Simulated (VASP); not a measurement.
# Rh (Fd-3m) in VASP: notebook

One crystal, Rh, is run at these levels: r2SCAN; tasks: single point, relaxation of cell and atoms.

Program: VASP 6.6.1. These are calculated values, not measurements. Logs are shortened: lines on timing, memory, paths and dates and some standing lists are left out, and cuts for length are marked.

## 1. The structure

The structure is cubic, space group Fd-3m (No. 227). Conventional cell: a = 5.454 Å, b = 5.454 Å, c = 5.454 Å, α = 90.00°, β = 90.00°, γ = 90.00°. Around Rh (site symmetry -43m) lie 4 Rh at 2.36 Å.

The cell was built by a generator and needn't be a form met in nature.

## 2. Single point, r2SCAN

File POSCAR:

```
Rh
1.0
    0.0000000000      2.7268688451      2.7268688451
    2.7268688451      0.0000000000      2.7268688451
    2.7268688451      2.7268688451      0.0000000000
Rh
2
Direct
    0.5000000000      0.5000000000      0.5000000000
    0.7500000000      0.7500000000      0.7500000000
```

File INCAR.step1:

```
SYSTEM = Rh
ALGO     = Normal         ! electronic algorithm
EDIFF    = 1E-4           ! SCF threshold, eV
ENCUT    = 520            ! plane-wave cutoff, eV
GGA      = PE             ! functional
ISMEAR   = 0              ! smearing method
LASPH    = .TRUE.         ! aspherical terms in the spheres
LCHARG   = .FALSE.        ! write CHGCAR
LREAL    = .FALSE.        ! projectors in reciprocal space
LWAVE    = .TRUE.         ! write WAVECAR
NBANDS   = 22             ! bands
NELM     = 60             ! most SCF steps
PREC     = Accurate       ! precision mode
SIGMA    = 0.1            ! smearing width, eV
```

File INCAR.step2:

```
SYSTEM = Rh
ALGO     = Normal         ! electronic algorithm
EDIFF    = 1E-7           ! SCF threshold, eV
ENCUT    = 520            ! plane-wave cutoff, eV
ISIF     = 2              ! what is computed and relaxed
ISMEAR   = 0              ! smearing method
ISTART   = 1            
LASPH    = .TRUE.         ! aspherical terms in the spheres
LCHARG   = .FALSE.        ! write CHGCAR
LMIXTAU  = .TRUE.       
LREAL    = .FALSE.        ! projectors in reciprocal space
LWAVE    = .FALSE.        ! write WAVECAR
METAGGA  = R2SCAN         ! meta-GGA
NBANDS   = 22             ! bands
NELM     = 60             ! most SCF steps
PREC     = Accurate       ! precision mode
SIGMA    = 0.1            ! smearing width, eV
```

File KPOINTS:

```
k-points
0
G
  6 6 6
  0 0 0
```

Potentials or basis: VASP PAW PBE potentials, release 64 (Rh_pv).

The run is started by

```console
cat potpaw_PBE.64/Rh_pv/POTCAR > POTCAR
cp INCAR.step1 INCAR
mpirun -np 1 vasp_std > vasp.out
cp INCAR.step2 INCAR
mpirun -np 1 vasp_std > vasp.out
```

OUTCAR:

```text
SYSTEM = Rh
   EDIFF = 1E-7
   ENCUT = 520
   ISIF = 2
   ISMEAR = 0
   ISTART = 1
   LASPH = .TRUE.
   LREAL = .FALSE.
   METAGGA = R2SCAN
   NELM = 60
   PREC = Accurate

 ion  position               nearest neighbor table
   1  0.500  0.500  0.500-   2 2.36   2 2.36   2 2.36   2 2.36
   2  0.750  0.750  0.750-   1 2.36   1 2.36   1 2.36   1 2.36

  LATTYP: Found a face centered cubic cell.
 ALAT       =     5.4537376902

  Lattice vectors:

 A1 = (   0.0000000000,   2.7268688451,   2.7268688451)
 A2 = (   2.7268688451,   0.0000000000,   2.7268688451)
 A3 = (   2.7268688451,   2.7268688451,   0.0000000000)

Analysis of symmetry for initial positions (statically):
=====================================================================
 Subroutine PRICEL returns:
 Original cell was already a primitive cell.

 Routine SETGRP: Setting up the symmetry group for a
 face centered cubic supercell.

 Subroutine GETGRP returns: Found 48 space group operations
 (whereof 24 operations were pure point group operations)
 out of a pool of 48 trial point group operations.

The static configuration has the point symmetry T_d .
 The point group associated with its full space group is O_h .

Analysis of symmetry for dynamics (positions and initial velocities):
=====================================================================
 Subroutine PRICEL returns:
 Original cell was already a primitive cell.

 Routine SETGRP: Setting up the symmetry group for a
 face centered cubic supercell.

 Subroutine GETGRP returns: Found 48 space group operations
 (whereof 24 operations were pure point group operations)
 out of a pool of 48 trial point group operations.

The dynamic configuration has the point symmetry T_d .
 The point group associated with its full space group is O_h .

 Subroutine INISYM returns: Found 48 space group operations
 (whereof 24 operations are pure point group operations),
 and found     1 'primitive' translations

----------------------------------------------------------------------------------------

                                     Primitive cell

  volume of cell :      40.5530

  direct lattice vectors                    reciprocal lattice vectors
     0.000000000  2.726868845  2.726868845    -0.183360487  0.183360487  0.183360487
     2.726868845  0.000000000  2.726868845     0.183360487 -0.183360487  0.183360487
     2.726868845  2.726868845  0.000000000     0.183360487  0.183360487 -0.183360487

  length of vectors
     3.856374904  3.856374904  3.856374904     0.317589680  0.317589680  0.317589680

  position of ions in fractional coordinates (direct lattice)
     0.500000000  0.500000000  0.500000000
     0.750000000  0.750000000  0.750000000

  ion indices of the primitive-cell ions
   primitive index   ion index
                 1           1
                 2           2

----------------------------------------------------------------------------------------

 KPOINTS: k-points

Automatic generation of k-mesh.
 Grid dimensions read from file:
 generate k-points for:    6    6    6

 Generating k-lattice:

  Cartesian coordinates                     Fractional coordinates (reciprocal lattice)
    -0.030560081  0.030560081  0.030560081     0.166666667  0.000000000  0.000000000
     0.030560081 -0.030560081  0.030560081     0.000000000  0.166666667  0.000000000
     0.030560081  0.030560081 -0.030560081     0.000000000  0.000000000  0.166666667

  Length of vectors
     0.052931613  0.052931613  0.052931613

  Shift w.r.t. Gamma in fractional coordinates (k-lattice)
     0.000000000  0.000000000  0.000000000

 Subroutine IBZKPT returns following result:
 ===========================================

 Found     16 irreducible k-points:

 Following reciprocal coordinates:
            Coordinates               Weight
  0.000000  0.000000  0.000000      1.000000
  0.166667  0.000000  0.000000      8.000000
  0.333333  0.000000  0.000000      8.000000
  0.500000  0.000000  0.000000      4.000000
  0.166667  0.166667  0.000000      6.000000
  0.333333  0.166667  0.000000     24.000000
[... 8 lines left out ...]
 -0.333333  0.333333  0.166667     24.000000
 -0.333333  0.500000  0.166667     12.000000
   k-points           NKPTS =     16   k-points in BZ     NKDIM =     16   number of bands    NBANDS=     22
   number of dos      NEDOS =    301   number of ions     NIONS =      2
   total plane-waves  NPLWV =  27000
   dimension x,y,z NGX =    30 NGY =   30 NGZ =   30
   dimension x,y,z NGXF=    60 NGYF=   60 NGZF=   60
   ions per type =               2
   NGX,Y,Z   is equivalent  to a cutoff of  12.93, 12.93, 12.93 a.u.
   NGXF,Y,Z  is equivalent  to a cutoff of  25.87, 25.87, 25.87 a.u.
 SYSTEM =  Rh
   PREC   = accura    normal or accurate (medium, high low for compatibility)
   ISTART =      1    job   : 0-new  1-cont  2-samecut
   ICHARG =      0    charge: 1-file 2-atom 10-const
   ISPIN  =      1    spin polarized calculation?
   LNONCOLLINEAR =      F non collinear calculations
   LSORBIT =      F    spin-orbit coupling
   LASPH  =      T    aspherical Exc in radial PAW
   ENCUT  =  520.0 eV  38.22 Ry    6.18 a.u.   7.17  7.17  7.17*2*pi/ulx,y,z
   NELM   =     60;   NELMIN=  2; NELMDL=  0     # of ELM steps
   EDIFF  = 0.1E-06   stopping-criterion for ELM
   LREAL  =      F    real-space projection
   EDIFFG = 0.1E-05   stopping-criterion for IOM
   NSW    =      0    number of steps for IOM
   IBRION =     -1    ionic relax: 0-MD 1-quasi-New 2-CG
   NFREE  =      0    steps in history (QN), initial steepest desc. (CG)
   ISIF   =      2    stress and relaxation
   ISYM   =      2    0-nonsym 1-usesym 2-fastsym
   POTIM  = 0.5000    time-step for ionic-motion
   TEBEG  =    0.0;   TEEND  =   0.0 temperature during run
   PSTRESS=    0.0 pullay stress
   NELECT =      30.0000    total number of electrons
   NUPDOWN=      -1.0000    fix difference up-down
   EMIN   =  10.00;   EMAX   =-10.00  energy-range for DOS
   EFERMI =   0.00;   METHOD = LEGACY
   ISMEAR =     0;   SIGMA  =   0.10  broadening in eV -4-tet -1-fermi 0-gaus
   EFERMI_NEDOS =   21; number of points for ismear=-14 and -15
   IALGO  =     38    algorithm
   IMIX   =      4    mixing-type and parameters
     AMIX     =   0.40;   BMIX     =  1.00
     AMIX_MAG =   1.60;   BMIX_MAG =  1.00
  volume/ion in A,a.u.               =      20.28       136.83
  Fermi-wavevector in a.u.,A,eV,Ry     =   1.480611  2.797949 29.826817  2.192209
  Thomas-Fermi vector in A             =   2.594624
   LORBIT       =      0    0 simple, 1 ext, 2 COOP (PROOUT), +10 PAW based schemes
   METAGGA = R2SCAN    functional components
   LHFCALC =     F    Hartree Fock is set to
   AEXX    =    0.0000 exact exchange contribution
   IVDW    =     0    specifies the selected vdW correction
   LEPSILON=     F    determine dielectric tensor
   LRPA    =     F    only Hartree local field effects (RPA)
 non-spin polarized calculation
 Gauss-broadening in eV      SIGMA  =   0.10
  energy-cutoff  :      520.00
  volume of cell :       40.55
 maximum number of plane-waves:      1113
 NGX is ok and might be reduce to    30
   NGX = 15   NGY = 15   NGZ = 15

 number of electron      30.0000010 magnetization

 Free energy of the ion-electron system (eV)
  ---------------------------------------------------
  ext. energy  EPLUGINS =         0.00000000
  ---------------------------------------------------
  free energy    TOTEN  =       -46.05534392 eV

  energy without entropy =      -46.03719467  energy(sigma->0) =      -46.04626929

 E-fermi :   6.5878     XC(G=0): -12.0574

 val. band max:        6.5632385974   @ k =   0.5000   0.3333   0.1667
 cond. band min:       6.6015031291   @ k =   0.1667   0.1667   0.0000
 fundamental gap:      0.0382645318
 Fermi energy:         6.5878421815

 k-point     1 :       0.0000    0.0000    0.0000
  band No.  band energies     occupation
      1     -42.1007      2.00000
      2     -42.1007      2.00000
      3     -42.1007      2.00000
      4     -41.3807      2.00000
      5     -41.3807      2.00000
      6     -41.3807      2.00000
[... 14 lines left out ...]
     21      20.0462      0.00000
     22      20.3568      0.00000

 k-point     2 :       0.1667    0.0000    0.0000
  band No.  band energies     occupation
      1     -42.1208      2.00000
      2     -42.1208      2.00000
      3     -42.0948      2.00000
      4     -41.3887      2.00000
      5     -41.3599      2.00000
      6     -41.3599      2.00000
[... 14 lines left out ...]
     21      18.7857      0.00000
     22      21.3553      0.00000

 k-point     3 :       0.3333    0.0000    0.0000
  band No.  band energies     occupation
      1     -42.1579      2.00000
      2     -42.1579      2.00000
      3     -42.0831      2.00000
      4     -41.4042      2.00000
      5     -41.3214      2.00000
      6     -41.3214      2.00000
[... 14 lines left out ...]
     21      17.8334      0.00000
     22      21.0480      0.00000

 k-point     4 :       0.5000    0.0000    0.0000
  band No.  band energies     occupation
      1     -42.1752      2.00000
      2     -42.1752      2.00000
      3     -42.0775      2.00000
      4     -41.4118      2.00000
      5     -41.3033      2.00000
      6     -41.3033      2.00000
[... 14 lines left out ...]
     21      17.5618      0.00000
     22      20.8848      0.00000

 k-point     5 :       0.1667    0.1667    0.0000
  band No.  band energies     occupation
      1     -42.1435      2.00000
      2     -42.1434      2.00000
      3     -42.0539      2.00000
      4     -41.4311      2.00000
      5     -41.3366      2.00000
      6     -41.3366      2.00000
[... 217 lines left out ...]
 k-point    14 :       0.5000    0.3333    0.1667
  band No.  band energies     occupation
      1     -42.2375      2.00000
      2     -42.2044      2.00000
      3     -41.9318      2.00000
      4     -41.5567      2.00000
      5     -41.2738      2.00000
      6     -41.2424      2.00000
[... 14 lines left out ...]
     21      19.0198      0.00000
     22      20.4800      0.00000

 k-point    15 :      -0.3333    0.3333    0.1667
  band No.  band energies     occupation
      1     -42.2561      2.00000
      2     -42.2214      2.00000
      3     -41.8771      2.00000
      4     -41.6111      2.00000
      5     -41.2565      2.00000
      6     -41.2245      2.00000
[... 14 lines left out ...]
     21      19.2660      0.00000
     22      21.9473      0.00000

 k-point    16 :      -0.3333    0.5000    0.1667
  band No.  band energies     occupation
      1     -42.2515      2.00000
      2     -42.2515      2.00000
      3     -41.7453      2.00000
      4     -41.7453      2.00000
      5     -41.2267      2.00000
      6     -41.2267      2.00000
[... 14 lines left out ...]
     21      19.7817      0.00000
     22      19.7817      0.00000

------------------------ aborting loop because EDIFF is reached ----------------------------------------

  FORCE on cell =-STRESS in cart. coord.  units (eV):
  Direction    XX          YY          ZZ          XY          YZ          ZX
  --------------------------------------------------------------------------------------
  -------------------------------------------------------------------------------------
  Total        0.1658892      0.1658892      0.1658892      0.0000000      0.0000000      0.0000000
  in kB        6.5539916      6.5539916      6.5539916      0.0000000      0.0000000      0.0000000
  external PRESSURE =       6.5539916 kB  Pullay stress =       0.0000000 kB

 VOLUME and BASIS-vectors are now :
 -----------------------------------------------------------------------------
  energy-cutoff  :      520.00
  volume of cell :       40.55
      direct lattice vectors                 reciprocal lattice vectors
     0.000000000  2.726868845  2.726868845    -0.183360487  0.183360487  0.183360487
     2.726868845  0.000000000  2.726868845     0.183360487 -0.183360487  0.183360487
     2.726868845  2.726868845  0.000000000     0.183360487  0.183360487 -0.183360487

 POSITION                                       TOTAL-FORCE (eV/Angst)
 -----------------------------------------------------------------------------------
      2.72687      2.72687      2.72687        -0.000000     -0.000000     -0.000000
      4.09030      4.09030      4.09030         0.000000      0.000000      0.000000
 -----------------------------------------------------------------------------------
    total drift:                                0.000000     -0.000000     -0.000000

  FREE ENERGIE OF THE ION-ELECTRON SYSTEM (eV)
  ---------------------------------------------------
  free  energy   TOTEN  =       -46.0553439182 eV

  energy  without entropy=      -46.0371946702  energy(sigma->0) =      -46.04626929
```

Wall time 53 s (1 thread of Intel Xeon Platinum 8559C (Emerald Rapids), shared host); peak memory 0.17 GiB.

What came out:

- Free energy: -46.0553 eV
- Pressure: 0.7 GPa
- Band gap on the k mesh: none (metal or under the smearing width)

Caveat: the PAW data sets were made with another functional, which shifts forces and pressure a little.

[end of part 1 of 3]
